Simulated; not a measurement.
HfSnO₄ (cubic fluorite sites, R-3m): zone-centre phonons and dielectric response

Perturbation theory with PBEsol on the PBEsol cell, ground state and force constants on a 6×6×6 mesh. Spin-unpolarised throughout. Whether this structure exists isn't addressed.

It is trigonal, R-3m (No. 166); a = 3.525 Å, c = 18.132 Å in the conventional setting, 10.84 Å³ an atom. Around Sn lie 8 O at 2.18–2.26 Å; around O lie 3 Hf at 2.17 Å and 1 Sn at 2.26 Å; around O lie 3 Sn at 2.18 Å and 1 Hf at 2.25 Å; around Hf lie 8 O at 2.17–2.25 Å.

```
Sn O Hf
1.0
     1.76257    1.01762    6.04391
    -1.76257    1.01762    6.04391
     0.00000   -2.03524    6.04391
Sn O Hf
1 4 1
Direct
  0.00000 0.00000 0.00000
  0.12461 0.12461 0.12461
  0.37610 0.37610 0.37610
  0.62390 0.62390 0.62390
  0.87539 0.87539 0.87539
  0.50000 0.50000 0.50000
```

Optical modes without the longitudinal term:
```csv
ω (cm⁻¹),degeneracy,"IR intensity, summed over the level ((D/Å)²/amu)"
109,2,1.88
181,1,0.00
244,1,43.08
288,2,90.99
419,2,0.74
472,2,0.00
515,1,0.21
530,1,0.00
546,2,0.00
551,1,0.00
```

The zone-centre optical frequencies run from 109 to 551 cm⁻¹, none imaginary (the rest of the zone wasn't tested). With the long-range field the highest mode reaches 597 cm⁻¹. By the program's warning the force constants, and with them frequencies and ε⁰, aren't converged on this mesh. Of the real levels 5 are infrared active, the strongest at 288 cm⁻¹.

ε∞: 5.61 along x and y, 5.37 along z. With the ions relaxed, ε⁰ is 26.3 along x and y, 29.2 along z. Born charges, averaged over directions: Sn +4.56, O -2.74 to -2.32, Hf +5.57 e. The program notes that the ground state's band table doesn't vouch for all the bands that the response reads.

For comparison, on the r2SCAN cell the mean ε∞ is 4.93 with r2SCAN (ground state on 8×8×8; least gap 2.92 eV).

No spin-orbit coupling is included; it can move band edges with weight on the heavy atoms by tenths of an eV.

Time and hardware: 7 timed runs behind this needed 4.8 s to 2.5 min of wall time each (median 36 s), on 2 threads of AMD EPYC 7R13 (Zen 3), plus one NVIDIA H100 GPU for 2 of the runs. Of these: PBE band structure (6 atoms), 4.8 s on 2 threads; r2SCAN single point (6 atoms), 8.5 s on 2 threads; PBEsol relaxation (6 atoms), 28 s on 2 threads; r2SCAN relaxation (6 atoms), 36 s on 2 threads; PBE relaxation (6 atoms), 38 s on 2 threads; PBEsol phonon run, 78 s on one NVIDIA H100 GPU, with 2 threads. The times give a sense of scale, and aren't a controlled comparison. The hosts were shared with other jobs. The program was a development build.
